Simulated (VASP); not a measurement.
# Nb: grain boundary Sigma 3(112)

Nb, interface, 24 atoms in the cell. PBE, bicrystal; PAW potentials Nb_sv (PBE set).

Boundary: Sigma 3(112).

## Input

INCAR.step1:
```
PREC = Accurate
ENCUT = 450
EDIFF = 1E-7
ISMEAR = 1
SIGMA = 0.15
ALGO = Normal
LREAL = F
LASPH = T
NELM = 100
LWAVE = F
LCHARG = F
IBRION = 2
NSW = 30
ISIF = 3
EDIFFG = -0.005
KPAR = 4
```

INCAR.step2, as INCAR.step1 but for:
```
- EDIFF = 1E-7
- IBRION = 2
- NSW = 30
- ISIF = 3
- EDIFFG = -0.005
+ EDIFF = 1E-6
```

INCAR.step3, as INCAR.step2 but for:
```
- LREAL = F
+ LREAL = Auto
+ NCORE = 1
+ IBRION = 2
+ NSW = 50
+ ISIF = 3
+ LATTICE_CONSTRAINTS = .FALSE. .FALSE. .TRUE.
+ EDIFFG = -0.03
```

KPOINTS.step1:
```
k-points
0
Gamma
  14 14 14
```

KPOINTS.step2:
```
k-points
0
Gamma
  15 15 15
```

KPOINTS.step3:
```
k-points
0
Gamma
  11 7 1
```

POSCAR.step1:
```
Nb
1.0
   -1.6639500000      1.6639500000      1.6639500000
    1.6639500000     -1.6639500000      1.6639500000
    1.6639500000      1.6639500000     -1.6639500000
Nb
1
Direct
    0.0000000000      0.0000000000      0.0000000000
```

POSCAR.step2:
```
Nb
1.0
   -1.6541441798      1.6541441798      1.6541441798
    1.6541441798     -1.6541441798      1.6541441798
    1.6541441798      1.6541441798     -1.6541441798
Nb
1
Direct
    0.0000000000      0.0000000000      0.0000000000
```

POSCAR.step3:
```
Nb
1.0
    2.8650617624      0.0000000000      0.0000000000
    0.0000000000      4.6786262663      0.0000000000
    0.0000000000      0.0000000000     32.5144736112
Nb
24
Direct
    0.6666666670      0.5000000000      0.4569237050
    0.3333333330      0.0000000000      0.4153851860
    0.0000000000      0.5000000000      0.3738466670
    0.6666666670      0.0000000000      0.3323081490
    0.3333333330      0.5000000000      0.2907696300
    0.0000000000      0.0000000000      0.2492311120
    0.6666666670      0.5000000000      0.2076925930
    0.3333333330      0.0000000000      0.1661540740
    0.0000000000      0.5000000000      0.1246155560
    0.6666666670      0.0000000000      0.0830770370
    0.3333333330      0.5000000000      0.0415385190
    0.0000000000      0.0000000000      0.0000000000
    0.0000000000      0.0000000000      0.4984622230
    0.6666666670      0.5000000000      0.5415385190
    0.3333333330      0.0000000000      0.5830770370
    0.0000000000      0.5000000000      0.6246155560
    0.6666666670      0.0000000000      0.6661540740
    0.3333333330      0.5000000000      0.7076925930
    0.0000000000      0.0000000000      0.7492311120
    0.6666666670      0.5000000000      0.7907696300
    0.3333333330      0.0000000000      0.8323081490
    0.0000000000      0.5000000000      0.8738466670
    0.6666666670      0.0000000000      0.9153851860
    0.3333333330      0.5000000000      0.9569237050
```

Commands (each step's output is kept before the next begins):
```
cat potpaw_PBE.64/Nb_sv/POTCAR > POTCAR
cp INCAR.step1 INCAR
cp KPOINTS.step1 KPOINTS
cp POSCAR.step1 POSCAR
mpirun -np 4 vasp_std > vasp.out
rm WAVECAR CHG
cp INCAR.step2 INCAR
cp KPOINTS.step2 KPOINTS
cp POSCAR.step2 POSCAR
mpirun -np 4 vasp_std > vasp.out
rm WAVECAR CHG
cp INCAR.step3 INCAR
cp KPOINTS.step3 KPOINTS
cp POSCAR.step3 POSCAR
mpirun -np 4 vasp_std > vasp.out
```

## Result

- Boundary energy (J/m²): 0.28
- Excess volume per area (Å): -0.02
- Boundary area a cell (Å²): 13.40
- Atoms: 24

Limits: one relative shift of the grains was tried, so another may lie lower; the crystal and the boundary were run on different k meshes, whose errors don't cancel in full.

VASP 6.6.1 took 6176 s on 4 cores (Intel Xeon Platinum 8488C (Sapphire Rapids)), a shared host.
